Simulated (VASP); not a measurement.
# TiTe (F-43m) in VASP: settings compared

One crystal, TiTe, is run at these levels: r2SCAN, PBE; tasks: phonons, optical spectrum, density of states, electric field gradients.

Everything below comes from runs of VASP 6.6.1. Logs are shortened: lines on timing, memory, paths and dates and some standing lists are left out, and cuts for length are marked.

## (1) Starting point

It takes space group F-43m (No. 216, cubic). The conventional cell has a = 6.621 Å, b = 6.621 Å, c = 6.621 Å, α = 90.00°, β = 90.00°, γ = 90.00°. Around Ti (site symmetry -43m) lie 4 Te at 2.87 Å. Te (site symmetry -43m) has 4 Ti at 2.87 Å as nearest neighbours.

The cell comes from a database or a generator and needn't be the stable form of this composition.

## (2) Phonons, r2SCAN

File POSCAR:

```
TiTe
1.0
    0.0000000000      3.3105989600      3.3105989600
    3.3105989600      0.0000000000      3.3105989600
    3.3105989600      3.3105989600      0.0000000000
Ti Te
1 1
Direct
    0.0000000000      0.0000000000      0.0000000000
    0.2500000000      0.2500000000      0.2500000000
```

File INCAR.step1:

```
SYSTEM = TiTe
ALGO = Normal ; EDIFF = 1E-8
EDIFFG = -0.002 ; ENCUT = 600
IBRION = 2 ; ISIF = 3
ISMEAR = 0 ; LASPH = .True.
LCHARG = .False. ; LMIXTAU = .True.
LREAL = .False. ; LWAVE = .False.
METAGGA = R2SCAN ; NELM = 100
NSW = 40 ; PREC = Accurate
SIGMA = 0.05
```

File INCAR.step2:

```
SYSTEM = TiTe
ALGO = Normal ; EDIFF = 1E-8
ENCUT = 600 ; IBRION = 6
ISIF = 2 ; ISMEAR = 0
LASPH = .True. ; LCHARG = .False.
LMIXTAU = .True. ; LREAL = .False.
LWAVE = .False. ; METAGGA = R2SCAN
NELM = 100 ; NFREE = 2
NSW = 1 ; POTIM = 0.015
PREC = Accurate ; SIGMA = 0.05
```

File KPOINTS:

```
k-points
0
Gamma
  5 5 5
  0 0 0
```

Potentials or basis: VASP PAW PBE potentials, release 64 (Ti_sv, Te).

On the command line:

```console
$ cat potpaw_PBE.64/Ti_sv/POTCAR potpaw_PBE.64/Te/POTCAR > POTCAR
$ cp INCAR.step1 INCAR
$ mpirun -np 1 vasp_std > vasp.out
$ cp CONTCAR POSCAR
$ cp INCAR.step2 INCAR
$ mpirun -np 1 vasp_std > vasp.out
```

OUTCAR:

```text
SYSTEM = TiTe
   EDIFF = 1E-8
   ENCUT = 600
   IBRION = 6
   ISIF = 2
   ISMEAR = 0
   LASPH = .True.
   LREAL = .False.
   METAGGA = R2SCAN
   NELM = 100
   NFREE = 2
   NSW = 1
   POTIM = 0.015
   PREC = Accurate

 ion  position               nearest neighbor table
   1  0.000  0.000  0.000-   2 2.70   2 2.70   2 2.70   2 2.70
   2  0.250  0.250  0.250-   1 2.70   1 2.70   1 2.70   1 2.70

  LATTYP: Found a face centered cubic cell.
 ALAT       =     6.2259988140

  Lattice vectors:

 A1 = (   0.0000000000,   3.1129994070,   3.1129994070)
 A2 = (   3.1129994070,   0.0000000000,   3.1129994070)
 A3 = (   3.1129994070,   3.1129994070,   0.0000000000)

Analysis of symmetry for initial positions (statically):
=====================================================================
 Subroutine PRICEL returns:
 Original cell was already a primitive cell.

 Routine SETGRP: Setting up the symmetry group for a
 face centered cubic supercell.

 Subroutine GETGRP returns: Found 24 space group operations
 (whereof 24 operations were pure point group operations)
 out of a pool of 48 trial point group operations.

The static configuration has the point symmetry T_d .

Analysis of symmetry for dynamics (positions and initial velocities):
=====================================================================
 Subroutine PRICEL returns:
 Original cell was already a primitive cell.

 Routine SETGRP: Setting up the symmetry group for a
 face centered cubic supercell.

 Subroutine GETGRP returns: Found 24 space group operations
 (whereof 24 operations were pure point group operations)
 out of a pool of 48 trial point group operations.

The dynamic configuration has the point symmetry T_d .

 Subroutine INISYM returns: Found 24 space group operations
 (whereof 24 operations are pure point group operations),
 and found     1 'primitive' translations

----------------------------------------------------------------------------------------

                                     Primitive cell

  volume of cell :      60.3347

  direct lattice vectors                    reciprocal lattice vectors
     0.000000000  3.112999407  3.112999407    -0.160616799  0.160616799  0.160616799
     3.112999407  0.000000000  3.112999407     0.160616799 -0.160616799  0.160616799
     3.112999407  3.112999407  0.000000000     0.160616799  0.160616799 -0.160616799

  length of vectors
     4.402445981  4.402445981  4.402445981     0.278196456  0.278196456  0.278196456

  position of ions in fractional coordinates (direct lattice)
     0.000000000  0.000000000  0.000000000
     0.250000000  0.250000000  0.250000000

  ion indices of the primitive-cell ions
   primitive index   ion index
                 1           1
                 2           2

----------------------------------------------------------------------------------------

 KPOINTS: k-points

Automatic generation of k-mesh.
 Grid dimensions read from file:
 generate k-points for:    5    5    5

 Generating k-lattice:

  Cartesian coordinates                     Fractional coordinates (reciprocal lattice)
    -0.032123360  0.032123360  0.032123360     0.200000000  0.000000000  0.000000000
     0.032123360 -0.032123360  0.032123360     0.000000000  0.200000000  0.000000000
     0.032123360  0.032123360 -0.032123360     0.000000000  0.000000000  0.200000000

  Length of vectors
     0.055639291  0.055639291  0.055639291

  Shift w.r.t. Gamma in fractional coordinates (k-lattice)
     0.000000000  0.000000000  0.000000000

 Subroutine IBZKPT returns following result:
 ===========================================

 Found     10 irreducible k-points:

 Following reciprocal coordinates:
            Coordinates               Weight
  0.000000  0.000000  0.000000      1.000000
  0.200000  0.000000  0.000000      8.000000
  0.400000  0.000000  0.000000      8.000000
  0.200000  0.200000  0.000000      6.000000
  0.400000  0.200000  0.000000     24.000000
 -0.400000  0.200000  0.000000     24.000000
 -0.200000  0.200000  0.000000     12.000000
  0.400000  0.400000  0.000000      6.000000
 -0.400000  0.400000  0.000000     12.000000
 -0.400000  0.400000  0.200000     24.000000
   k-points           NKPTS =     10   k-points in BZ     NKDIM =     10   number of bands    NBANDS=     13
   number of dos      NEDOS =    301   number of ions     NIONS =      2
   total plane-waves  NPLWV =  46656
   dimension x,y,z NGX =    36 NGY =   36 NGZ =   36
   dimension x,y,z NGXF=    72 NGYF=   72 NGZF=   72
   ions per type =               1   1
   NGX,Y,Z   is equivalent  to a cutoff of  13.59, 13.59, 13.59 a.u.
   NGXF,Y,Z  is equivalent  to a cutoff of  27.19, 27.19, 27.19 a.u.
 SYSTEM =  TiTe
   PREC   = accura    normal or accurate (medium, high low for compatibility)
   ISTART =      0    job   : 0-new  1-cont  2-samecut
   ICHARG =      2    charge: 1-file 2-atom 10-const
   ISPIN  =      1    spin polarized calculation?
   LNONCOLLINEAR =      F non collinear calculations
   LSORBIT =      F    spin-orbit coupling
   LASPH  =      T    aspherical Exc in radial PAW
   ENCUT  =  600.0 eV  44.10 Ry    6.64 a.u.   8.79  8.79  8.79*2*pi/ulx,y,z
   NELM   =    100;   NELMIN=  2; NELMDL=  0     # of ELM steps
   EDIFF  = 0.1E-07   stopping-criterion for ELM
   LREAL  =      F    real-space projection
   EDIFFG = 0.1E-06   stopping-criterion for IOM
   NSW    =     61    number of steps for IOM
   IBRION =      6    ionic relax: 0-MD 1-quasi-New 2-CG
   NFREE  =      2    steps in history (QN), initial steepest desc. (CG)
   ISIF   =      2    stress and relaxation
   ISYM   =      2    0-nonsym 1-usesym 2-fastsym
   POTIM  = 0.0150    time-step for ionic-motion
   TEBEG  =    0.0;   TEEND  =   0.0 temperature during run
   PSTRESS=    0.0 pullay stress
   NELECT =      18.0000    total number of electrons
   NUPDOWN=      -1.0000    fix difference up-down
   EMIN   =  10.00;   EMAX   =-10.00  energy-range for DOS
   EFERMI =   0.00;   METHOD = LEGACY
   ISMEAR =     0;   SIGMA  =   0.05  broadening in eV -4-tet -1-fermi 0-gaus
   EFERMI_NEDOS =   21; number of points for ismear=-14 and -15
   IALGO  =     38    algorithm
   IMIX   =      4    mixing-type and parameters
     AMIX     =   0.40;   BMIX     =  1.00
     AMIX_MAG =   1.60;   BMIX_MAG =  1.00
  volume/ion in A,a.u.               =      30.17       203.58
  Fermi-wavevector in a.u.,A,eV,Ry     =   1.093897  2.067167 16.280891  1.196612
  Thomas-Fermi vector in A             =   2.230192
   LORBIT       =      0    0 simple, 1 ext, 2 COOP (PROOUT), +10 PAW based schemes
   METAGGA = R2SCAN    functional components
   LHFCALC =     F    Hartree Fock is set to
   AEXX    =    0.0000 exact exchange contribution
   IVDW    =     0    specifies the selected vdW correction
   LEPSILON=     F    determine dielectric tensor
   LRPA    =     F    only Hartree local field effects (RPA)
 finite differences with symmetry
 non-spin polarized calculation
 Gauss-broadening in eV      SIGMA  =   0.05
  energy-cutoff  :      600.00
  volume of cell :       60.33
 maximum number of plane-waves:      2020
   NGX = 17   NGY = 17   NGZ = 17

--------------------------------------- Ionic step        1  -------------------------------------------

 number of electron      17.9999998 magnetization

 Free energy of the ion-electron system (eV)
  ---------------------------------------------------
  ext. energy  EPLUGINS =         0.00000000
  ---------------------------------------------------
  free energy    TOTEN  =       -38.68798678 eV

  energy without entropy =      -38.68302823  energy(sigma->0) =      -38.68550750

------------------------ aborting loop because EDIFF is reached ----------------------------------------

  FORCE on cell =-STRESS in cart. coord.  units (eV):
  Direction    XX          YY          ZZ          XY          YZ          ZX
  --------------------------------------------------------------------------------------
  -------------------------------------------------------------------------------------
  Total        0.0027717      0.0027717      0.0027717      0.0000000      0.0000000      0.0000000
  in kB        0.0736011      0.0736011      0.0736011      0.0000000      0.0000000      0.0000000
  external PRESSURE =       0.0736011 kB  Pullay stress =       0.0000000 kB
[... 129 lines left out ...]
  energy  without entropy=      -38.6821719726  energy(sigma->0) =      -38.68462783

--------------------------------------- Ionic step        5  -------------------------------------------

 number of electron      17.9999997 magnetization

 Free energy of the ion-electron system (eV)
  ---------------------------------------------------
  ext. energy  EPLUGINS =         0.00000000
  ---------------------------------------------------
  free energy    TOTEN  =       -38.68708356 eV

  energy without entropy =      -38.68217171  energy(sigma->0) =      -38.68462764

 E-fermi :   5.9104     XC(G=0):  -9.5097

 val. band max:        5.8983265102   @ k =   0.2000  -0.6000  -0.2000
 cond. band min:       6.0306676882   @ k =   0.2000   0.0000   0.0000
 fundamental gap:      0.1323411780
 Fermi energy:         5.9104044341

 k-point     1 :       0.0000    0.0000    0.0000
  band No.  band energies     occupation
      1     -54.1734      2.00000
      2     -29.4261      2.00000
      3     -29.4261      2.00000
      4     -29.4255      2.00000
      5      -7.2165      2.00000
      6       2.2476      2.00000
      7       2.2643      2.00000
      8       2.2814      2.00000
      9       6.1071      0.00000
     10       6.1072      0.00000
     11       7.8489      0.00000
     12       8.9752      0.00000
     13       8.9981      0.00000
[... 353 lines left out ...]
 k-point    24 :      -0.8000   -0.4000   -0.4000
  band No.  band energies     occupation
      1     -54.1723      2.00000
      2     -29.4405      2.00000
      3     -29.4328      2.00000
      4     -29.4302      2.00000
      5      -6.3243      2.00000
      6       0.7828      2.00000
      7       1.8243      2.00000
      8       2.4116      2.00000
      9       5.1248      2.00000
     10       6.0854      0.00000
     11       6.2175      0.00000
     12       6.9004      0.00000
     13       6.9362      0.00000

 [... further k-points ...]

------------------------ aborting loop because EDIFF is reached ----------------------------------------

  FORCE on cell =-STRESS in cart. coord.  units (eV):
  Direction    XX          YY          ZZ          XY          YZ          ZX
  --------------------------------------------------------------------------------------
  -------------------------------------------------------------------------------------
  Total        0.0026871      0.0059217      0.0059217      0.0000000      0.1747909      0.0000000
  in kB        0.0713544      0.1572502      0.1572502      0.0000000      4.6415428      0.0000000
  external PRESSURE =       0.1286182 kB  Pullay stress =       0.0000000 kB
[... 17 lines left out ...]
  FREE ENERGIE OF THE ION-ELECTRON SYSTEM (eV)
  ---------------------------------------------------
  free  energy   TOTEN  =       -38.6870835625 eV

  energy  without entropy=      -38.6821717100  energy(sigma->0) =      -38.68462764

 INTERNAL STRAIN TENSORS FROM DISPLACED ATOMS
 ============================================

 INTERNAL STRAIN TENSOR FOR ION    1 for displacements in x,y,z  (eV/Angst):
          X           Y           Z          XY          YZ          ZX
  --------------------------------------------------------------------------------
  x     0.00000     0.00000     0.00000     0.00000    11.67203     0.00000
  y     0.00000     0.00000     0.00000    -0.00000     0.00000    11.67203
  z     0.00000     0.00000     0.00000    11.67203     0.00000     0.00000

 INTERNAL STRAIN TENSOR FOR ION    2 for displacements in x,y,z  (eV/Angst):
          X           Y           Z          XY          YZ          ZX
  --------------------------------------------------------------------------------
  x     0.00000     0.00000     0.00000     0.00000   -11.65108     0.00000
  y     0.00000     0.00000     0.00000     0.00000     0.00000   -11.65108
  z     0.00000     0.00000     0.00000   -11.65108     0.00000     0.00000

 Eigenvectors and eigenvalues of the dynamical matrix
 ----------------------------------------------------

   1 f  =    7.502504 THz    47.139626 2PiTHz  250.256610 cm-1    31.027851 meV
             X         Y         Z           dx          dy          dz
      0.000000  0.000000  0.000000     0.000000    0.852358    0.000000
      1.556500  1.556500  1.556500     0.000000   -0.522959    0.000000

   2 f  =    7.502504 THz    47.139626 2PiTHz  250.256610 cm-1    31.027851 meV
             X         Y         Z           dx          dy          dz
      0.000000  0.000000  0.000000     0.852358    0.000000    0.000000
      1.556500  1.556500  1.556500    -0.522959    0.000000    0.000000
[... 11 lines left out ...]
   5 f/i=    0.005345 THz     0.033583 2PiTHz    0.178285 cm-1     0.022105 meV
             X         Y         Z           dx          dy          dz
      0.000000  0.000000  0.000000     0.000000   -0.522959    0.000000
      1.556500  1.556500  1.556500     0.000000   -0.852358    0.000000

   6 f/i=    0.005345 THz     0.033583 2PiTHz    0.178285 cm-1     0.022105 meV
             X         Y         Z           dx          dy          dz
      0.000000  0.000000  0.000000     0.000000    0.000000   -0.522959
      1.556500  1.556500  1.556500     0.000000    0.000000   -0.852358

 ELASTIC MODULI CONTR FROM IONIC RELAXATION (kBar)
 Direction    XX          YY          ZZ          XY          YZ          ZX
 --------------------------------------------------------------------------------
 XX           0.0000      0.0000      0.0000      0.0000      0.0000      0.0000
 YY           0.0000      0.0000      0.0000      0.0000      0.0000      0.0000
 ZZ           0.0000      0.0000      0.0000      0.0000      0.0000      0.0000
 XY           0.0000      0.0000      0.0000   -450.0405      0.0000      0.0000
 YZ           0.0000      0.0000      0.0000      0.0000   -450.0405      0.0000
 ZX           0.0000      0.0000      0.0000      0.0000      0.0000   -450.0405
 --------------------------------------------------------------------------------
```

Wall time 5.5 min (1 thread of Intel Xeon 6975P-C (Granite Rapids), shared host); peak memory 0.27 GiB.

What came out:

- Relaxed volume: 30.17 Å³/atom
- Relaxed cell: a = 4.402 Å, b = 4.402 Å, c = 4.402 Å, α = 60.00°, β = 60.00°, γ = 60.00°
- Space group after relaxing (to 0.05 Å): F-43m (No. 216)
- Highest phonon frequency at Γ, LO-TO splitting left out: 250 cm⁻¹

The path:
```csv
step,energy change (eV),largest force (eV/Å),pressure (GPa),volume (Å³)
1,0.0000,0.0000,-7.21,72.57
2,-0.2812,0.0000,4.15,56.73
3,-0.3255,0.0000,0.01,60.33
```

Final structure:
```yaml
crystal:
  lattice:
    - [0.00000, 3.11300, 3.11300]
    - [3.11300, 0.00000, 3.11300]
    - [3.11300, 3.11300, 0.00000]
  atoms:
    - { symbol: Ti, position: [0.00000, 0.00000, 0.00000] }
    - { symbol: Te, position: [0.25000, 0.25000, 0.25000] }
```

Phonon frequencies in cm⁻¹ (negative: imaginary):
| q point | frequencies |
| --- | --- |
| (0.000, 0.000, 0.000) | 0 0 0 250 250 250 |

Caveat: the volume moved by over 15 % at a fixed basis, so the end points are rough; the PAW data sets were made with another functional, which shifts forces and pressure a little. The run has no spin-orbit coupling, so splittings on Te are missing.

(Part 1 of 2 ends here.)
